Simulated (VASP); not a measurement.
Wanted: the native input for a VASP 6.6.1 run.

```yaml
Task: single point
Functional: PBE
Dispersion: D3(BJ)
Potentials_or_basis: VASP PAW PBE potentials, release 64 (Zr_sv, S)
Cutoff: 520 eV
k_mesh: 9 × 9 × 1
Occupations: gaussian, width 0.02 eV
Spin: no spin polarisation
Dipole_correction: yes
Further_INCAR_settings: ALGO = Normal; EDIFF = 1e-06; NBANDS = 19
```

The structure of ZrS2 lies in POSCAR:

```
ZrS2
1.0
    3.6524064873      0.0000000000      0.0000000000
   -1.8262032436      3.1630768029      0.0000000000
    0.0000000000      0.0000000000     32.0000000000
Zr S
1 2
Direct
    0.0000000000      0.0000000000      0.5000000000
    0.3333333333      0.6666666667      0.5454933587
    0.6666666667      0.3333333333      0.4545066413
```

The cell was built by a generator and needn't be a form met in nature.

One way to write it, as run:

INCAR

```
ALGO     = Normal         # electronic algorithm
DIPOL    = 0.5 0.5 0.500
EDIFF    = 1E-6           # SCF threshold, eV
ENCUT    = 520            # plane-wave cutoff, eV
GGA      = PE             # functional
IDIPOL   = 3            
ISIF     = 2              # what is computed and relaxed
ISMEAR   = 0              # smearing method
IVDW     = 12             # dispersion correction
LASPH    = True           # aspherical terms in the spheres
LCHARG   = False          # write CHGCAR
LDIPOL   = True         
LREAL    = False          # projectors in reciprocal space
LWAVE    = False          # write WAVECAR
NBANDS   = 19             # bands
NELM     = 60             # most SCF steps
PREC     = Accurate       # precision mode
SIGMA    = 0.02           # smearing width, eV
```

KPOINTS

```
k-points
0
Gamma
  9 9 1
```

Potentials or basis: VASP PAW PBE potentials, release 64 (Zr_sv, S).

Launch:

```console
$ cat potpaw_PBE.64/Zr_sv/POTCAR potpaw_PBE.64/S/POTCAR > POTCAR
$ mpirun -np 1 vasp_std > vasp.out
```

Results of the run:

* Largest force: 0.018 eV/Å
* Band gap on the k mesh: 1.14 eV, indirect (least direct gap 1.69 eV)
* Dispersion energy per atom: -0.245 eV

It took 70 s on 1 thread of Intel(R) Xeon(R) 6975P-C (Granite Rapids), on a shared host, peak memory 0.49 GiB.
